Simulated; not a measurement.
Runs of the program on CuO. It takes space group P-6m2 (No. 187, hexagonal). The conventional cell has a = 2.836 Å, b = 2.836 Å, c = 2.768 Å, α = 90.00°, β = 90.00°, γ = 120.00°. Cu (site symmetry -6m2) is surrounded by 6 O at 2.14 Å. Around O (site symmetry -6m2) lie 6 Cu at 2.14 Å. Measurements of this composition are mostly on another form, of space group No. 15.

```csv
task,level,potentials or basis,U,cell,cutoff (eV),hubbard projectors,double counting,points for each segment of the path,gap on the mesh (eV),pressure (GPa),relaxed volume (Å³/atom)
relaxation of cell and atoms,PBE,built-in PAW,-,relaxed,420,-,-,-,none,0.0,(b)
relaxation of cell and atoms,r2SCAN,built-in PAW,-,relaxed,500,-,-,-,none,0.0,9.30
relaxation of cell and atoms,PBE+U,built-in PAW,Cu d U = 5.3 eV,relaxed,420,ortho-atomic (the default),fll (the default),-,none,0.0,9.92
band structure,PBE,PseudoDojo standard (PBE files),-,as given,1252,-,-,14,none,-0.8,-
relaxation of cell and atoms,PBEsol+U,built-in PAW,Cu d U = 5.3 eV,relaxed,420,ortho-atomic (the default),fll (the default),-,none,0.0,(c)
relaxation of cell and atoms,r2SCAN+U,built-in PAW,Cu d U = 5.3 eV,relaxed,500,ortho-atomic (the default),fll (the default),-,none,0.0,(a)
single point,PBE,built-in PAW,-,as given,500,-,-,-,none,-0.6,-
relaxation of cell and atoms,LDA,built-in PAW,-,relaxed,420,-,-,-,none,0.0,8.86
```

Alike in all rows: no spin polarisation; k mesh 11 × 11 × 10; smearing fermi-dirac 0.05 eV.

Question: Fill in the values left out.

Answer: (a) 9.48; (b) 9.69; (c) 9.39.

Caveats: an odd number of electrons without spin polarisation forces a metal; a magnetic or distorted state may lie lower; the run has no spin polarisation; the plane-wave basis is chosen anew once the cell has moved, so the energies of steps on either side of that aren't comparable (some runs); semilocal functionals often make such compounds metallic where correlation or magnetic order opens a gap, which also shifts bond lengths (some runs); the PAW data sets come from PBE, with cores solved anew for the run's functional, which leaves a small shift of forces and pressure (some runs); U without spin polarisation on a metal has little footing (some runs).

A k mesh can miss the band edges.

A gap of «none» marks a metal or a gap under the smearing width.

Not every run made on this cell is shown here.

Timing: 8 timed runs behind this (inputs of 2 atoms) needed 2.3 to 31 s of wall time each (median 16 s), on 2 threads of Arm Neoverse V1 or Arm Neoverse V2. Among them: PBE single point, 2.3 s; PBE band structure, 12 s; LDA cell relaxation, 13 s; PBE+U cell relaxation, 19 s; r2SCAN cell relaxation, 28 s; r2SCAN+U cell relaxation, 31 s. Launch command: `dft run input.yaml --threads 2 --pin off --max-ram 5632MiB --backend cpu --events-out ev --progress --plain --runs-dir out`. Each time covers all that its run computed. The hosts were shared, and the program was a development build.
